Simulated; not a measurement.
AlGaN2, ordered on the wurtzite lattice (P3m1) with 4 atoms a cell, relaxed with r2SCAN: 4 runs in a PAW code, each a calculation of independent-particle optics. It is trigonal, P3m1 (No. 156); a = 3.143 Å, c = 5.093 Å in the conventional setting, 10.90 Å³ an atom. Al is surrounded by 4 N at 1.89–1.90 Å; Ga is surrounded by 4 N at 1.93–1.96 Å; N is surrounded by 1 Al at 1.89 Å and 3 Ga at 1.93 Å; N is surrounded by 3 Al at 1.90 Å and 1 Ga at 1.96 Å. These are computed values for a spin-unpolarised cell that may be hypothetical; none is a measurement.

```yaml
crystal:
  lattice:
    - [3.14343, 0.00000, 0.00000]
    - [-1.57171, 2.72229, 0.00000]
    - [0.00000, 0.00000, 5.09298]
  atoms:
    - { symbol: Al, position: [0.33333, 0.66667, 0.99727] }
    - { symbol: Ga, position: [0.66667, 0.33333, 0.49927] }
    - { symbol: N, position: [0.33333, 0.66667, 0.36903] }
    - { symbol: N, position: [0.66667, 0.33333, 0.88442] }
```

On meshes this coarse, single peaks can be features of the mesh. No local fields, no excitons; the zone sum runs over the cells of the mesh, and ε∞ includes the bands left out of the spectrum. Up to four peaks are listed, those above 15 % of the tallest and inside the complete range; the four can differ from row to row. Rows marked drawn have settings drawn at random (some not listed).

```json
{"functional": "PBE", "k mesh": "9×9×4", "broadening (eV)": "0.1", "scissors (eV)": "0.00", "range (eV)": "0–16", "settings": "chosen", "direct gap on the mesh before scissors (eV)": "2.90", "ε∞ xx": "5.17", "ε∞ yy": "5.17", "ε∞ zz": "5.38", "complete up to (eV)": "16.0", "tallest peaks of mean ε₂ (eV)": "6.20 7.10 7.60 10.85"}
{"functional": "r2SCAN", "k mesh": "9×9×4", "broadening (eV)": "0.1", "scissors (eV)": "0.00", "range (eV)": "0–16", "settings": "chosen", "direct gap on the mesh before scissors (eV)": "3.39", "ε∞ xx": "4.68", "ε∞ yy": "4.68", "ε∞ zz": "4.85", "complete up to (eV)": "16.0", "tallest peaks of mean ε₂ (eV)": "6.80 8.00 8.15 11.65"}
{"functional": "PBE", "k mesh": "9×9×4", "broadening (eV)": "0.1", "scissors (eV)": "1.32 (to HSE06)", "range (eV)": "0–16", "settings": "chosen", "direct gap on the mesh before scissors (eV)": "2.90", "ε∞ xx": "4.60", "ε∞ yy": "4.60", "ε∞ zz": "4.76", "complete up to (eV)": "16.0", "tallest peaks of mean ε₂ (eV)": "8.40 8.75 8.90 12.15"}
{"functional": "LDA", "k mesh": "6×6×4", "broadening (eV)": "0.03", "scissors (eV)": "1.50", "range (eV)": "0.5–20", "settings": "drawn", "direct gap on the mesh before scissors (eV)": "2.91", "ε∞ xx": "4.60", "ε∞ yy": "4.60", "ε∞ zz": "4.76", "complete up to (eV)": "20.0", "tallest peaks of mean ε₂ (eV)": "7.60 9.00 10.00 12.20"}
```

Cost: 4 timed runs behind this (inputs of 4 atoms) needed 24 to 49 s of wall time each, on 4 threads of Arm Neoverse V1. Launch command: `dft run input.yaml --threads 4 --pin off --max-ram 3686MiB --backend cpu --events-out ev --progress --plain --runs-dir out`. The hosts were shared, so the times are rough. The program was a development build.
